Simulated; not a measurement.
Level of theory: DFT PBE, scalar-relativistic, plane waves, PAW. Cutoff 420 eV, Γ-centred meshes of about 0.25 Å⁻¹ or finer for metals and 0.3 Å⁻¹ for insulators (2π included), Gaussian smearing. No spin polarisation.

Temperature and zero-point effects are left out.

Compare these two cells of In2PtSe5, each relaxed at this level.

A.

```
CELL_PARAMETERS angstrom
3.90317 0.00000 0.00000
-1.95159 3.38024 0.00000
0.00000 0.00000 16.59388
ATOMIC_POSITIONS crystal
In 0.33333 0.66667 0.61461
In 0.66667 0.33333 0.38539
Pt 0.00000 0.00000 0.00000
Se 0.66667 0.33333 0.07373
Se 0.33333 0.66667 0.92627
Se 0.66667 0.33333 0.69905
Se 0.33333 0.66667 0.30095
Se 0.00000 0.00000 0.50000
```

B.

```
CELL_PARAMETERS angstrom
1.95249 1.12727 16.04699
-1.95249 1.12727 16.04699
0.00000 -2.25454 16.04699
ATOMIC_POSITIONS crystal
In 0.20613 0.20613 0.20613
In 0.79387 0.79387 0.79387
Pt 0.00000 0.00000 0.00000
Se 0.50000 0.50000 0.50000
Se 0.90194 0.90194 0.90194
Se 0.09806 0.09806 0.09806
Se 0.69206 0.69206 0.69206
Se 0.30794 0.30794 0.30794
```

Task: Which form is favoured at zero pressure, and by what margin per atom?

Result: They are level within the accuracy (under 1 meV/atom apart). A has space group P-3m1 (No. 164), 27.4 Å³/atom and no gap on its mesh; B has space group R-3m (No. 166), 26.5 Å³/atom and no gap. In A, In has 3 Se at 2.65 Å and 3 Se at 2.95 Å; Pt is surrounded by 6 Se at 2.56 Å; Se on a site of symmetry 3m has 3 Pt at 2.56 Å; 2 more sites not described. In B, around In lie 3 Se at 2.66 Å and 3 Se at 2.95 Å; Pt is surrounded by 6 Se at 2.56 Å; Se on a site of symmetry -3m is surrounded by 6 In at 2.95 Å; 2 more sites not described. Both come from trial cells of a structure search.

No dispersion correction is applied, so the spacing and binding between layers, chains or molecules are poorly described (P-3m1, R-3m), and this can change margins and order among such cells. These runs have no spin–orbit coupling, which can matter for Pt. The zero gap of R-3m may come from the functional, which often closes small gaps, or the cell may be a true semimetal. Trial moments fell under 0.15 μB along the way in P-3m1 and R-3m; another start might hold them. Cells relaxed within their symmetry can be saddle points.

Wall times with 8 atoms in the input, where recorded: PBE single point (4 runs), 22 to 44 s each; PBE cell relaxation (2 runs), 36 s to 3.1 min each. They ran on one thread of Intel Xeon 6975P-C (Granite Rapids). Launch command: `dft run input.yaml --threads 1 --pin off --max-ram 2560MiB --backend cpu --events-out ev --progress --plain --runs-dir out`. Each time covers all that its run computed. The hosts were shared with other jobs. The program was a development build.
